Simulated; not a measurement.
Ga4As4P, a cell with a point defect

```yaml
crystal:
  lattice:
    - [-5.82925, -0.12629, 0.12312]
    - [-0.12312, 0.00163, 5.97882]
    - [-2.84989, 5.65752, 3.05261]
  atoms:
    - { symbol: Ga, position: [0.92186, 0.00334, 0.04440] }
    - { symbol: Ga, position: [0.52899, 0.54323, 0.96156] }
    - { symbol: Ga, position: [0.22392, 0.73334, 0.52356] }
    - { symbol: Ga, position: [0.73495, 0.24839, 0.51812] }
    - { symbol: As, position: [0.66236, 0.13578, 0.22238] }
    - { symbol: As, position: [0.08890, 0.65170, 0.29563] }
    - { symbol: As, position: [0.91527, 0.89919, 0.74037] }
    - { symbol: As, position: [0.38992, 0.37657, 0.76910] }
    - { symbol: P, position: [0.68246, 0.60858, 0.37528] }
```

Level: RPBE, no spin polarisation; 420 eV; 4×4×3 Γ-centred mesh; fermi-dirac occupations (width 0.1 eV); the program, fixed geometry.

(1) Is the cell too large or too small?

(2) Is it stable against the elements?

(3) What do density and ELF say about some of the short contacts?

(4) Which atom feels the largest force, and which way?

(5) Metal or insulator?

Origin: a cell with a point defect, so it need not be a known compound. Caveats: the k mesh is coarse if the cell is a metal; atoms or cell far from equilibrium; forces of this functional can be a tenth off on these datasets.

Answers

(1) The pressure is 17.4 GPa (compression positive), so with the atoms held at these fractions the cell would first expand; the forces are large, so a full relaxation may end otherwise. The principal stresses 9.2, 12.8, 30.1 GPa differ, so its shape would change too.

(2) 0.59 eV an atom against the elements' usual phases (free molecules for gases, crystals otherwise, with no correction for O₂ or N₂), so at this geometry it isn't bound against them. Relaxing would lower it.

(3) Ga–As at 1.94 Å: least valence density 1.04 e/Å³ and ELF 0.60 there. These are pseudo-fields; inside the PAW spheres they differ from the all-electron ones.

(4) The largest is on As5: 11.08 eV/Å, components (6.04, 5.68, 7.34). It makes 178° with the line to a nearest neighbour, Ga1 at 1.94 Å, pointing away from it.

(5) It is a metal, with about 3.5 states/eV a cell as the mean within 0.25 eV of the Fermi level, mostly As p (34 %), Ga p (27 %) and P p (15 %).

Timing: the run behind this (9 atoms in its input) took 46 s of wall time on 2 threads (processor not recorded). The program was a development build.
